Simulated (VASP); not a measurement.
# KCl: self-consistent run

KCl, P4mm (no. 99), 2 atoms in the cell. R2SCAN; PAW potentials K_sv, Cl (PBE set).

The cell is changed on purpose: last atom moved by 0.05 Å along z, cell strained by +1.0% along z.

What the run is for: stress.

## Input

INCAR:
```
ALGO = Normal
EDIFF = 1E-7
EFERMI = MIDGAP
ENCUT = 690
GGA_COMPAT = False
ISIF = 2
ISMEAR = 0
LASPH = True
LCHARG = False
LMIXTAU = True
LREAL = False
LWAVE = False
METAGGA = R2SCAN
NBANDS = 28
NELM = 120
PREC = Accurate
SIGMA = 0.03
```

KPOINTS:
```
Automatic mesh
0
Gamma
  11 11 11
  0 0 0
```

POSCAR:
```
KCl
1.0
    3.8391960000      0.0000000000      0.0000000000
    0.0000000000      3.8391960000      0.0000000000
    0.0000000000      0.0000000000      3.8775879600
K Cl
1 1
Direct
    0.0000000000      0.0000000000      0.0000000000
    0.5000000000      0.5000000000      0.5130235600
```

Commands:
```
cat potpaw_PBE.64/K_sv/POTCAR potpaw_PBE.64/Cl/POTCAR > POTCAR
mpirun -np 1 vasp_std > vasp.out
```

## Result

- Pressure (GPa): -1.22
- Gap on the mesh (eV): 5.507
- Fermi level (eV): 1.480

Levels at the zone centre (eV from the valence top there):

| 1 | 2 | 3 |
|---|---|---|
| 0.000 | 0.000 | 5.699 |

The largest force is 0.032 eV/A.

Limits: this is another structure than the stable one of the compound.

VASP 6.6.1 took 1041 s on 1 core (AMD EPYC 9R45 (Zen 5)), a shared host.
